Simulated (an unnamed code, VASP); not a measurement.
# One calculation of Ni, two programs

INCAR

```
SYSTEM = Ni
  ALGO = Normal
  EDIFF = 1E-7
  ENCUT = 520
  GGA = PS
  ISIF = 2
  ISMEAR = -1
  LASPH = .True.
  LCHARG = .False.
  LREAL = .False.
  LWAVE = .False.
  NBANDS = 11
  NELM = 60
  PREC = Accurate
  SIGMA = 0.1
```

Contents of KPOINTS:

```
k-points
0
Gamma
  18 18 18
  0 0 0
```

The input POSCAR:

```
Ni
1.0
   -1.3937746392      1.3937746392      1.3937746392
    1.3937746392     -1.3937746392      1.3937746392
    1.3937746392      1.3937746392     -1.3937746392
Ni
1
Direct
    0.0000000000      0.0000000000      0.0000000000
```

Input for the unnamed code:

```yaml
crystal:
  lattice:
    - [-1.3937746392, 1.3937746392, 1.3937746392]
    - [1.3937746392, -1.3937746392, 1.3937746392]
    - [1.3937746392, 1.3937746392, -1.3937746392]
  atoms:
    - { symbol: Ni, position: [0.0, 0.0, 0.0] }
hamiltonian:
  xc: pbesol
  pseudopotentials:
    kind: paw
    paw:
      Ni: "pseudopotentials/Ni.paw"
basis:
  ecutwfc: 420
  fft_grid_basis: typed
kpoints:
  mp_grid: { grid: [18, 18, 18], shift: [0, 0, 0] }
magnetization:
  spin_polarized: false
scf:
  occupations: { method: fermi_dirac, width: 0.1 }
  lower_state_search: "off"
output:
  stress: true
```

Alike in both runs: task single point; functional PBEsol; k mesh 18 × 18 × 18; occupations fermi-dirac, width 0.1 eV; no spin polarisation.

|  | VASP | unnamed code |
| --- | --- | --- |
| version | VASP 6.6.1 | unnamed code |
| potentials or method | VASP PAW PBE potentials, release 64 (Ni) | plane waves (420 eV) with PAW, scalar-relativistic |
| plane-wave cutoff (eV) | 520 | 420 |
| valence electrons in the cell | 10 | 18 |

The unnamed code gave:

| Property | Result |
| --- | --- |
| pressure (GPa) | -8.1 |

Problem. Estimate VASP's values.

Solution. Pressure (GPa): -8.0.

The two sets of potentials don't hold the same shells in valence. The unnamed code warned: «pseudo_functional_mismatch».

Caveats: the PAW data sets were made with another functional, which shifts forces and pressure a little (VASP); the run has no spin polarisation. Spin polarisation is off, so any magnetic state and its effect on volume and gap are missing.
